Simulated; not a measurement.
# Telling isomers of C4H6 apart by their spectra

These gas-phase data were calculated for one isomer of C4H6 at PBE0-D3(BJ)/def2-SVP (harmonic, unscaled wavenumbers; equilibrium rotational constants with average atomic masses):

| Item | Value |
| --- | --- |
| rotational constants | 34.59, 4.165, 3.91 GHz |
| all wavenumbers above 1500 cm⁻¹ | 3234, 3174, 3149, 3144, 3129, 3050, 2100 |

Candidates:

(1) `C=CC=C`, a singlet
(2) `C=C=CC`, a singlet
(3) `C1=CCC1`, a singlet
(4) `CC#CC`, a singlet

**Question.** Assign the data to one candidate and say why.

**Answer.** Candidate (2). The band at 2100 cm⁻¹ lies where the C=C=X stretch is expected; (1), (3), (4) have no mode between 1950 and 2350 cm⁻¹.

The same quantities for all candidates:

|  | rotational constants (GHz) | wavenumbers above 1500 cm⁻¹ | E above the lowest, PBE0-D3(BJ)/def2-SVP (kcal/mol) |
| --- | --- | --- | --- |
| (1) | 42.02, 4.415, 3.995 | 3270, 3270, 3176, 3171, 3163, 3160, 1748, 1681 | 0.0 |
| (2) | 34.59, 4.165, 3.91 | 3234, 3174, 3149, 3144, 3129, 3050, 2100 | 10.9 |
| (3) | 12.98, 12.32, 6.873 | 3234, 3201, 3128, 3118, 3068, 3062, 1673 | 6.2 |
| (4) | 79.31, 3.355, 3.355 | 3140, 3140, 3139, 3139, 3049, 3048, 2394 | 8.4 |

Each candidate is one conformer. Programs: an electronic-structure code.

Time and hardware: 8 timed runs behind this (inputs of 10 atoms) took 4.8 to 54 s of wall time each (median 29 s), on 2 threads of Intel Xeon 6975P-C (Granite Rapids). Launch command: `dft run input.yaml --threads 2 --pin off --max-ram 5220MiB --events-out events.jsonl --progress --plain --runs-dir runs`. The hosts were shared, and the program was a development build.
